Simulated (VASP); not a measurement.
Here is a VASP 6.6.1 calculation.

File INCAR:

```
  PREC = Accurate
  ENCUT = 520
  EDIFF = 1E-6
  ISMEAR = 0
  SIGMA = 0.01
  LREAL = False
  LASPH = True
  NELM = 100
  ALGO = Fast
  ISIF = 2
  LWAVE = False
  LCHARG = False
  GGA = PE
  IVDW = 12
  ISYM = 0
```

Contents of KPOINTS:

```
regular mesh
0
Gamma
  1 1 1
```

Contents of POSCAR:

```
H2Se                                    
1.0
   12.4610690859      0.0000000000      0.0000000000
    0.0000000000     12.9610690859      0.0000000000
    0.0000000000      0.0000000000     13.4610690859
  Se              H             
     1     2
Selective dynamics
Direct
     0.5259833377999996    0.5086471596999971    0.4566967937999991   F   F   F
     0.5103882296961224    0.4238433876021522    0.5290054432803138   T   T   T
     0.4606292650394763    0.5785255011195436    0.5192798605642690   T   T   T
```

Potentials or basis: VASP PAW PBE potentials, release 64 (Se, H).

Run with:

```console
$ cat potpaw_PBE.64/Se/POTCAR potpaw_PBE.64/H/POTCAR > POTCAR
$ mpirun -np 4 vasp_gam > vasp.out
```

Problem. Predict the largest force.

Solution. 0.020 eV/Å.

Problem. Estimate the gap between the frontier levels.

Solution. 4.79 eV.

Problem. Estimate the dispersion energy per atom.

Solution. -0.008 eV.

Forces in eV/Å, atoms in the order of the input:
```
Se   0.001  0.000 -0.001
H   -0.006  0.019 -0.001
H    0.005 -0.019  0.002
```

As with any semilocal functional, this PBE gap is likely too small.

Run time: the PBE+D3(BJ) single point behind this (3 atoms in its input) took 34 s on 4 MPI ranks of Intel Xeon 6975P-C (Granite Rapids). The host was shared, so the time is rough.
